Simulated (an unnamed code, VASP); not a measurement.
One calculation of CaF2, two programs

```
Ca F
1.0
     3.31350    0.00000    0.00000
    -1.65675    2.86958    0.00000
     0.00000    0.00000    4.96571
Ca F
1 2
Cartesian
  0.0000 0.0000 0.0000
  0.0000 1.9131 3.6009
  1.6568 0.9565 1.3648
```

Alike in both runs: task single point; functional PBE; dispersion D3(BJ); k mesh 6 × 6 × 4; occupations gaussian, width 0.1 eV; no spin polarisation.

|  | VASP | unnamed code |
| --- | --- | --- |
| version | VASP 6.6.1 | unnamed code |
| potentials or method | VASP PAW PBE potentials, release 64 (Ca_sv, F) | scalar-relativistic, plane waves, PAW |
| plane-wave cutoff (eV) | 520 | 420 |
| valence electrons in the cell | 24 | 24 |

|  | VASP | unnamed code | unnamed code less VASP |
| --- | --- | --- | --- |
| gap on the k mesh at the Fermi level (eV) | 6.33 | 6.36 | +0.038 |
| least direct gap on the mesh (eV) | 6.33 | 6.36 | +0.038 |
| pressure (GPa) | -3.1 | -3.3 | -0.21 |
| largest component of the traceless stress (GPa) | 14.52 | 14.39 | -0.137 |
| rms of the force components (eV/Å) | 0.925 | 0.943 | +0.0187 |

Atom by atom the forces differ by 0.019 eV/Å (rms over components).

Caveats: forces of over 1 eV/Å show positions far from the minimum, so gaps and moduli don't describe the material at rest. A k mesh can miss the band edges. Expect the measured gap to be larger: semilocal functionals such as PBE lack the derivative discontinuity.

Run times:

- unnamed code: 1.5 s of wall time on 1 thread of an AMD EPYC 7R43 (Zen 3), started by `dft run input.yaml --threads 1 --pin off --max-ram 2048MiB --backend cpu --events-out ev --progress --plain --runs-dir out`.

Each time is that of a single run on a host shared with other jobs, which can slow it. A time includes anything else that the run computed. The unnamed code was a development build.
